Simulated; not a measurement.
(110) slabs of diamond Ge: levels below vacuum by thickness and ending

Calculated with an electronic-structure code (density functional theory, PAW, plane waves); no spin–orbit coupling unless a column names it. Both faces alike, 1×1 cell, over 10 Å of vacuum, atoms relaxed with PBEsol at the bulk lattice; levels by HSE06 on a 4×3×1 mesh. Either level can be a surface state, most often on bare faces.

| ending | thickness as cut (Å) | top filled level below vacuum (eV) | lowest empty level below vacuum (eV) | gap (eV) | PBEsol gap (eV) |
| --- | --- | --- | --- | --- | --- |
| bare | 18.1 | no gap | no gap | no gap | no gap |
| Br | 14.0 | 6.04 | 5.09 | 0.94 | 0.13 |
| Br | 30.1 | 6.02 | 5.15 | 0.87 | no gap |
| Cl | 6.0 | 6.52 | 4.97 | 1.55 | 0.64 |
| Cl | 14.0 | 6.48 | 5.17 | 1.32 | 0.43 |
| F | 6.0 | 7.39 | 5.83 | 1.56 | 0.63 |
| H | 6.0 | 4.75 | 2.96 | 1.79 | 1.03 |

Task: Estimate the row for the slab of 6.0 Å, ending Br.

Result: The run gave: ending Br; thickness as cut (Å) 6.0; top filled level below vacuum (eV) 6.08; lowest empty level below vacuum (eV) 4.77; gap (eV) 1.31; PBEsol gap (eV) 0.45.

Task: How does the ending shift the ionisation potential?

Result: H 4.75 eV, Br 6.04 eV, Cl 6.50 eV, F 7.39 eV (means over thickness). The ending sets the surface dipole, which moves the levels against vacuum: by 2.64 eV between H and F. Surface states can also set the top filled level.

At equal thickness, the top filled level deepens from H through Br and Cl to F, following electronegativity. More electron transfer from Ge to the ending leaves the outer layer more negative, and this dipole lowers the slab's levels against vacuum. The shift isn't quite rigid, since all three halogens also give smaller gaps than H at 6.0 Å. This suggests that Ge–halogen antibonding character helps lower the empty level.

Thickness acts mainly on the gap. For Br it falls from 1.31 to 0.87 eV between the thinnest and thickest slabs, as expected when confinement relaxes. Most of the change is in the empty level, so the ionisation potential depends far more on the ending than on thickness. The missing PBEsol gap in the thickest Br slab reflects the known tendency of semilocal functionals to close the gap of Ge, not a metallic film. The gapless bare slab probably owes its states to dangling bonds, and the 1×1 cell excludes larger reconstructions that could open a gap.

Time and hardware: 18 timed runs behind this (inputs of 2 to 36 atoms) needed 1.9 s to 7 min of wall time each (median 56 s), on 7 to 8 threads of Arm Neoverse V2, plus one NVIDIA GB300 GPU for 8 of the runs. Among them: PBEsol single point (2 atoms), 1.9 s on 7 threads; PBEsol relaxation (6 runs, 12 to 36 atoms), 27 to 91 s each on 7 to 8 threads, plus one NVIDIA GB300 GPU for 3 of the runs; HSE06 single point (9 runs, 2 to 36 atoms), 32 s to 7 min each on 7 to 8 threads, plus one NVIDIA GB300 GPU for 4 of the runs. The times give a sense of scale, and aren't a controlled comparison. The hosts were shared, and the program was a development build.
